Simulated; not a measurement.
Free-standing sheet of SiSnF$_{2}$ (a trial structure of the chair type), relaxed with PBE+D3(BJ):

```xyz
4
Lattice="4.4431 0.0000 0.0000 -2.2216 3.8478 0.0000 0.0000 0.0000 32.0000" Properties=species:S:1:pos:R:3 pbc="T T F"
Si    0.0000    2.5652   16.3413
Sn    2.2216    1.2826   15.6724
F     0.0000    2.5652   17.9790
F     2.2216    1.2826   13.7273
```

Theory: DFT PBE+D3(BJ), scalar-relativistic, plane waves, PAW. Plane waves to 420 eV, a k mesh through Γ of 9×9×1 on the computed 4-atom cell and Gaussian smearing (0.02 eV); no spin polarisation. The sheet is isolated along c (Coulomb cut-off).

For this level, the band gap on the sampled k points is 0.40 eV and the least direct gap is 0.40 eV (the gap is direct). The ionisation potential from the Kohn-Sham band edge is 5.80 eV (top face), 7.52 eV (bottom face). The electron affinity from the Kohn-Sham band edge is 5.40 eV (top face), 7.11 eV (bottom face).

(1) What does HSE06+D3(BJ) give at the same atoms (6×6×1 mesh, 420 eV)?

(2) What does r2SCAN give at the same atoms (9×9×1 mesh, 500 eV)?

(3) What does PBE+D3(BJ) with spin-orbit coupling give at the same atoms (9×9×1 mesh, 420 eV)?

Gaps are read on the k points sampled, so a band crossing between them can be missed.

Answers

(1) Band gap on the sampled k points 1.08 eV; least direct gap 1.08 eV (the gap is direct); ionisation potential from the Kohn-Sham band edge 6.35 eV (top face), 8.18 eV (bottom face); electron affinity from the Kohn-Sham band edge 5.28 eV (top face), 7.11 eV (bottom face).

(2) Band gap on the sampled k points 0.61 eV; least direct gap 0.61 eV (the gap is direct); ionisation potential from the Kohn-Sham band edge 5.99 eV (top face), 7.79 eV (bottom face); electron affinity from the Kohn-Sham band edge 5.38 eV (top face), 7.18 eV (bottom face).

(3) Band gap on the sampled k points 0.32 eV; least direct gap 0.32 eV (the gap is direct); ionisation potential from the Kohn-Sham band edge 5.71 eV (top face), 7.42 eV (bottom face); electron affinity from the Kohn-Sham band edge 5.39 eV (top face), 7.10 eV (bottom face).

Wall time of the runs with 4 atoms in the input: r2SCAN single point, 79 s; PBE+D3(BJ) single point, 2 min; PBE+D3(BJ) single point with spin-orbit coupling, 5.6 min; HSE06+D3(BJ) single point, 30 min. They ran on one thread (processor not recorded). Each time covers all that its run computed. The program was a development build.
